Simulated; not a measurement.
# A single-point run on PbSe

Aim: for PbSe, a structure type of another compound, with these elements put in, find whether it is a metal or has a gap, how the charge is shared and how far the cell is from equilibrium. The atoms and the cell stay fixed.

Method: DFT, r2SCAN, no spin polarisation, plane waves, PAW.

**Experimental background.**

A printed reference work, monograph reports, for a bulk crystal of PbSe at 4.2 K: band gap 0.15 eV (direct).

The runs below are set against these values where they give the same quantity.

**1. The structure**

Symmetry: Fm-3m, No. 225, cubic system. The conventional cell has a = 6.126 Å, b = 6.126 Å, c = 6.126 Å, α = 90.00°, β = 90.00°, γ = 90.00°. Around Se (site symmetry m-3m) lie 6 Pb at 3.06 Å. Pb (site symmetry m-3m) has 6 Se at 3.06 Å as nearest neighbours.

Its coordinates follow in the input file.

Its first density is an earlier solution for the same cell, read from a checkpoint.

**2. Self-consistent run**

Contents of input.yaml:

```yaml
crystal:
  lattice:
    - [0.0, 3.062984, 3.062984]
    - [3.062984, 0.0, 3.062984]
    - [3.062984, 3.062984, 0.0]
  atoms:
    - { symbol: Se, position: [0.5, 0.5, 0.5] }
    - { symbol: Pb, position: [0.0, 0.0, 0.0] }
  symmetry: { tolerance: 0.0003 }
kpoints:
  mp_grid: { grid: [7, 7, 7], shift: [0, 0, 0] }
  band_path:
    path:
      - [0.375, 0.375, 0.75]
      - [0.0, 0.0, 0.0]
      - [0.5, 0.5, 0.5]
      - [0.5, 0.25, 0.75]
      - [0.5, 0.0, 0.5]
    npoints: 13
magnetization:
  spin_polarized: false
scf:
  occupations: { method: fermi_dirac }
  lower_state_search: "off"
  max_iter: 200
hamiltonian:
  pseudopotentials: { kind: paw }
  xc: r2scan
basis:
  ecutwfc: 500
  fft_grid_basis: typed
output:
  forces: true
  stress: true
  eigenvalues: true
  bader: true
  populations: true
  elf: true
  write_potential: true
  volumetric_format: npy
  dos:
    e_range: [-12, 8]
    de: 0.05
    projected: { site_lists: { Pb: [Pb], Se: [Se] } }
checkpoint:
  read: saved_state
```

What it wrote:

```text
Warning: RAYON_NUM_THREADS=1 ignored (pool sized by the plan → 1); use --threads N
Engine: dft, x86_64-unknown-linux-gnu
Pseudopotentials: kind: paw
Pseudopotential: Se, paw, valence charge 16, recommended cutoff 500 eV (meta_gga), Se.paw
Pseudopotential: Pb, paw, valence charge 14, recommended cutoff 500 eV (meta_gga), Pb.paw
Functional definition: r2SCAN
  parameter k0 = 0.174
  parameter k1 = 0.065
  parameter a1 = 4.9479
  exchange = r2scan_x(k0 = k0, k1 = k1, a1 = a1)
  correlation = r2scan_c
Crystal: 2 atoms, lattice volume = 57.473 Å³
Basis set: ecut = 500 eV, 1459 PW (Γ), exchange–correlation on 128×128×128 points (64 copies of the dense FFT grid, shifted against one another)
Bands: 19, of which v1, the nominal top of the filled ones, is band 15 counted from 1 (14 counted from 0)
Symmetry: 48 space group operations
Space group: Fm-3m (ITA 225), of the structure as read, at distance tolerance 1.2e-3 Å
k-points: 20 of 343
Non-local potential: Se, projectors of the file, l = 0: 2, l = 1: 2, l = 2: 3, l = 3: 1
Non-local potential: Pb, projectors of the file, l = 0: 2, l = 1: 2, l = 2: 2, l = 3: 2
PAW form: soft (Blöchl's): semilocal exchange-correlation on the pseudo side does not see the compensation charge
PAW frozen core: Se, regenerated for the run's functional (the file was generated under x = pbe(κ = 0.804, μ = 0.2195149727645171), c = pbe(β = 0.06672455060314922))
PAW frozen core: Pb, regenerated for the run's functional (the file was generated under x = pbe(κ = 0.804, μ = 0.2195149727645171), c = pbe(β = 0.06672455060314922))
PAW one-centre angular grid: Se, 590 points (default); XC on 160 Gauss nodes
PAW one-centre angular grid: Pb, 590 points (default); XC on 160 Gauss nodes
Initial density: read from a saved state, or passed on in memory by an earlier SCF of this step, an earlier step, the calling program or the single point that the run made first
Initial wavefunctions: pseudopotential atomic-orbital guess
Functional: x = r2scan, c = r2scan; τ floored in thin density (d = 2e-4 eV/Å³)
iter 1 solved again at ethr=1.21e-6 eV; its pass at ethr=3.10e-3 eV (dr2=3.64e-4 eV) is discarded
SCF iter   1: F=-17400.327813 eV  HF=-17400.328044 eV  |F-HF|=2.31e-4  |Δ(HF+E_count)|=         —  Δρ=8.72e-4  dr2=4.90e-4  dr2_τ=5.02e-5  ethr=1.21e-6  ⟨swp⟩=2.0  Hψ=2734  notcnv=0
preconditioner: auto → none  [insulator: Δε(μ)=1.051 eV  Ē_g=16.059 eV  σ=0.100 eV  W_gap=0.99  n_scr=14 (ndim 8)  ℏωp=21.9 eV  f_vac=0.027  D(μ)=0.01/eV (n_scr^D=0)  ε∞_Penn≈2.9]
SCF iter   2: F=-17400.327961 eV  HF=-17400.327965 eV  |F-HF|=4.04e-6  |Δ(HF+E_count)|=   7.90e-5  Δρ=2.45e-4  dr2=2.50e-5  dr2_τ=3.00e-6  ethr=1.21e-6  ⟨swp⟩=2.0  Hψ=660  notcnv=0
SCF iter   3: F=-17400.327968 eV  HF=-17400.327969 eV  |F-HF|=5.91e-7  |Δ(HF+E_count)|=   3.81e-6  Δρ=1.06e-4  dr2=5.41e-6  dr2_τ=3.97e-7  ethr=8.34e-8  ⟨swp⟩=2.0  Hψ=680  notcnv=0
SCF iter   4: F=-17400.327970 eV  HF=-17400.327970 eV  |F-HF|=1.82e-7  |Δ(HF+E_count)|=   1.00e-6  Δρ=3.53e-5  dr2=4.94e-7  dr2_τ=4.36e-8  ethr=1.80e-8  ⟨swp⟩=3.0  Hψ=660  notcnv=0
SCF iter   5: F=-17400.327970 eV  HF=-17400.327970 eV  |F-HF|=4.14e-8  |Δ(HF+E_count)|=   3.92e-7  Δρ=6.72e-6  dr2=1.00e-8  dr2_τ=1.04e-9  ethr=3.33e-10  ⟨swp⟩=9.9  Hψ=2880  notcnv=0
SCF 1 converged in 5 iterations: F = -17400.327970 eV  dr2 = 1.00e-8
  Residual-converged pass: ⟨swp⟩=1.1  Hψ=461  notcnv=0  max |occ|·‖R‖ = 7.0e-9 eV (tolerance 1.0e-8 eV)  dr2=1.00e-8  dr2_τ=1.04e-9  dr2_onsite=4.86e-9  max |Δocc| = 5.4e-13
NSCF: frozen V_eff on 53 k-points
SCF converged after 5 iterations
Free energy (F): -17400.327970 eV
Harris-Foulkes:  -17400.327970 eV  (|F-HF|=4.14e-8)
Internal energy: -17400.327602 eV  (E = F + TS)
E sigma→0 (E₀):  -17400.327786 eV
Entropy (-TS):   -0.000368 eV (-0.184 meV/atom)
Fermi energy:    9.186592 eV
--- Per-component energies (eV) ---
  E_band       = -447.369019
  E_kinetic    = 405.917379
  E_local      = -3534.798879  (includes V_loc(G=0)·N_el)
  E_nonlocal   = -244.741563
  E_hartree    = 1647.230205
  E_xc         = -307.584251
  E_vxc        = -251.833848  (∫ρ·V_xc dr)
  E_paw        = -12356.138712  (= ΣΔE_a)
  E_vpaw       = -132.035742  (= ΣTr[D̂ρ^β])
  E_aug_tail   = -0.000181  (compensation charges beyond the density's cutoff)
  E_vtau       = 15.664718  (kinetic-family band-sum trace: ∫τ·v_τ [+ j·A + Jᵃ·Aᵃ] dr)
  E_ewald      = -3009.412331
  E_core_change = -0.799268  (= ΣΔE_core)
  E_smearing   = -0.000368  (= −TS)
  E_closure    = 0.000000  (closes the sum)
  Σ components = -17400.327970   (vs F -17400.327970, Δ=0.00e0)
--- Forces (eV/Å), atoms counted from 1 ---
  atom   1  Se     0.00000000     0.00000000     0.00000000
  atom   2  Pb    -0.00000000     0.00000000     0.00000000
  max |Σ_I F_I| component: 8.55e-31 eV/Å
--- Stress (GPa, compression-positive) ---
        1.349120       0.000000       0.000000
        0.000000       1.349120      -0.000000
        0.000000      -0.000000       1.349120
  P = ⅓ Tr σ = 1.3491 GPa (13.491 kbar)
--- Band table (eV; the first three rows and the last of 20) ---
  k-point 0: bands = ["-39.1788", "-39.1788", "-39.1752", "-39.1752", "-39.1752", "-8.6697", "-8.6697", "-8.6697", "-8.6618", "-8.6618", "-5.2865", "2.5047", "6.8181", "6.8181", "6.8181", "13.8764", "13.8764", "13.8764", "15.8045"]
  k-point 1: bands = ["-39.1788", "-39.1788", "-39.1752", "-39.1752", "-39.1752", "-8.6693", "-8.6693", "-8.6689", "-8.6610", "-8.6610", "-5.1278", "1.9432", "6.8750", "6.8750", "7.2279", "12.5786", "13.0119", "13.0119", "15.5864"]
  k-point 2: bands = ["-39.1788", "-39.1788", "-39.1752", "-39.1752", "-39.1752", "-8.6795", "-8.6795", "-8.6676", "-8.6484", "-8.6484", "-4.7084", "0.8253", "7.0339", "7.0339", "7.9672", "10.9004", "11.7121", "11.7121", "16.0066"]
  k-point 19: bands = ["-39.1788", "-39.1788", "-39.1752", "-39.1751", "-39.1751", "-8.7567", "-8.6662", "-8.6608", "-8.6505", "-8.6283", "-3.8038", "0.5456", "4.3485", "5.0296", "7.7038", "11.1983", "13.6914", "14.3286", "16.2509"]
--- Löwdin populations: 2 sites ---
  site symbol       q [e]
     0     Se     16.4473
     1     Pb     13.4972
  spilling = 0.001849 (of n_electrons = 30.000000)
--- Bader charges: 2 sites ---
  site symbol  charge [e]  shift [e]
     0     Se     -0.9496     0.0000
     1     Pb      0.9496     0.0000
  estimated error of the sums over rays = 3.9e-4 e
```

Wall time 16 s (1 thread of an x86-64 CPU, shared host); peak memory 0.53 GiB.

**3. Forces and stress**

All forces vanish by the symmetry of the sites.

Diagonalising the stress gives 1.35, 1.35, 1.35 GPa, so P = 1.35 GPa (positive in compression).

**4. The band path (bands.tsv)**

From bands.tsv, levels at the corners of the path, in eV from the valence-band top on the path:

```csv
point,band 13,band 14,band 15,band 16,band 17,band 18
K,-4.73,-2.87,-2.47,3.69,4.29,5.81
Γ,-2.03,-2.03,-2.03,5.03,5.03,5.03
L,-1.61,-1.61,0.00,0.58,1.91,1.91
W,-4.38,-4.38,-0.89,2.16,5.29,5.29
X,-5.15,-3.39,-3.39,4.02,5.98,5.98
```

The same bands between the corners:

```
distance (1/Å)  band 15  band 16
          0.00    -2.47     3.69
          0.17    -1.71     2.69
          0.33    -0.90     1.76
          0.50    -0.44     1.43
          0.67    -0.85     2.24
          0.84    -1.50     3.54
          1.00    -1.97     4.78
          1.16    -2.00     4.89
          1.29    -1.75     4.08
          1.43    -1.37     3.11
          1.57    -0.97     2.22
          1.70    -0.58     1.48
          1.84    -0.23     0.89
          1.98     0.00     0.58
          2.09    -0.34     0.86
          2.20    -0.74     1.29
          2.31    -0.89     1.59
          2.42    -0.91     1.83
          2.53    -0.90     2.03
          2.65    -0.89     2.14
          2.74    -0.95     2.23
          2.82    -1.35     2.74
          2.90    -1.92     3.50
          2.98    -2.48     4.34
          3.06    -2.96     4.19
          3.14    -3.28     4.06
          3.21    -3.39     4.02
```

**5. Total and projected density of states**

Counts of states in windows (eV from the Fermi level; tetrahedra), total and projected:

| from | to | total | Pb s | Pb p | Se p |
| --- | --- | --- | --- | --- | --- |
| -8.0 | -7.0 | 0.19 | 0.13 | 0.00 | 0.02 |
| -7.0 | -6.0 | 0.00 | 0.00 | 0.00 | 0.00 |
| -6.0 | -5.0 | 0.07 | 0.00 | 0.03 | 0.04 |
| -5.0 | -4.0 | 0.77 | 0.02 | 0.28 | 0.46 |
| -4.0 | -3.0 | 1.69 | 0.03 | 0.46 | 1.17 |
| -3.0 | -2.0 | 1.99 | 0.06 | 0.32 | 1.57 |
| -2.0 | -1.0 | 1.37 | 0.21 | 0.17 | 0.96 |
| -1.0 | 0.0 | 0.11 | 0.02 | 0.01 | 0.07 |
| 0.0 | 1.0 | 0.05 | 0.00 | 0.03 | 0.01 |
| 1.0 | 2.0 | 1.01 | 0.01 | 0.74 | 0.12 |
| 2.0 | 3.0 | 1.35 | 0.01 | 1.05 | 0.18 |
| 3.0 | 4.0 | 1.68 | 0.01 | 1.07 | 0.34 |

**6. Charges**

Gathered by element (positive charge: electrons given up): Löwdin charges also hold the electrons that the projection spills.

| element | atoms | Bader charge (e) | Bader volume (Å³) | Löwdin charge (e) |
| --- | --- | --- | --- | --- |
| Se | 1 | -0.95 | 32.0 | -0.45 |
| Pb | 1 | +0.95 | 25.5 | +0.50 |

**7. Real-space fields**

Maps in the plane spanned by b and c at height 0.500 along a (axes of the input's cell), one cell: b runs left to right (13 points from zero), c bottom to top (13 points), 60° apart. Near the nuclei they are pseudo-fields.

Valence density. Ten steps from '0' (0.05 e/Å³) to '9' (35.00 e/Å³), finer at the low end (step k begins (100^(k/10) - 1)/99 of the way up):
```
0000000000000
0000000000000
0001111100000
0001233210000
0001367421000
0001379842100
0001248973100
0000124763100
0000012332100
0000001111100
0000000000000
0000000000000
0000000000000
```

ELF. Values, 13 rows by 13 columns:
```
0.06 0.12 0.24 0.34 0.36 0.30 0.18 0.08 0.05 0.06 0.07 0.06 0.05
0.09 0.24 0.49 0.64 0.68 0.67 0.58 0.37 0.14 0.07 0.06 0.07 0.06
0.11 0.34 0.64 0.75 0.78 0.78 0.77 0.71 0.51 0.20 0.08 0.06 0.07
0.10 0.36 0.68 0.78 0.80 0.77 0.78 0.79 0.75 0.55 0.20 0.07 0.06
0.07 0.30 0.67 0.78 0.77 0.58 0.49 0.69 0.80 0.75 0.51 0.14 0.05
0.05 0.18 0.58 0.77 0.78 0.49 0.14 0.25 0.69 0.79 0.71 0.37 0.08
0.05 0.08 0.37 0.71 0.79 0.69 0.25 0.14 0.49 0.78 0.77 0.58 0.18
0.07 0.05 0.14 0.51 0.75 0.80 0.69 0.49 0.58 0.77 0.78 0.67 0.30
0.10 0.06 0.07 0.20 0.55 0.75 0.79 0.78 0.77 0.80 0.78 0.68 0.36
0.11 0.07 0.06 0.08 0.20 0.51 0.71 0.77 0.78 0.78 0.75 0.64 0.34
0.09 0.06 0.07 0.06 0.07 0.14 0.37 0.58 0.67 0.68 0.64 0.49 0.24
0.06 0.05 0.06 0.07 0.06 0.05 0.08 0.18 0.30 0.36 0.34 0.24 0.12
0.05 0.06 0.09 0.11 0.10 0.07 0.05 0.05 0.07 0.10 0.11 0.09 0.06
```

Atoms within 0.2 Å of the plane, in fractions of b and c: Se at (0.50, 0.50).

Scans along the contacts give these minima of the density:

```csv
contact,length (Å),minimum at (fraction),density (e/Å³),ELF
Se1–Pb2,3.063,0.50,0.212,0.29
```

**8. What came out**

| quantity | value |
| --- | --- |
| largest force | 0.000 eV/Å |
| pressure | 1.3 GPa |
| formation energy (elements from separate runs) | -0.67 eV/atom |
| gap (mesh and path) | 0.58 eV, direct |
| Bader charges | Se -0.95, Pb +0.95 e |

What this shows: It is gapped: 0.58 eV, direct at the points sampled. Spin-orbit coupling is left out, and with elements this heavy it can move the gap by tenths of an eV. Against the elements' reference phases (Se trigonal (grey) selenium, Pb fcc; separate runs with the same functional) the formation energy is -0.67 eV per atom, which says nothing yet of rival compounds. At 1.3 GPa the cell is compressed and would expand. By Bader's partition Pb gives up most (+0.95 e) and Se takes most (-0.95 e).

A measured gap of PbSe is 0.15 eV (direct; 4.2 K; a printed reference work, monograph); the calculated 0.58 eV misses it by +287.3 %. 2 values of this kind are on record (0.15 to 0.28 eV); this one was drawn at random. The calculation is for zero temperature, without spin-orbit coupling, at a pressure of 1.3 GPa, and reads a Kohn-Sham gap on the points sampled.

Keep in mind: the mesh misses a band edge that the path finds.
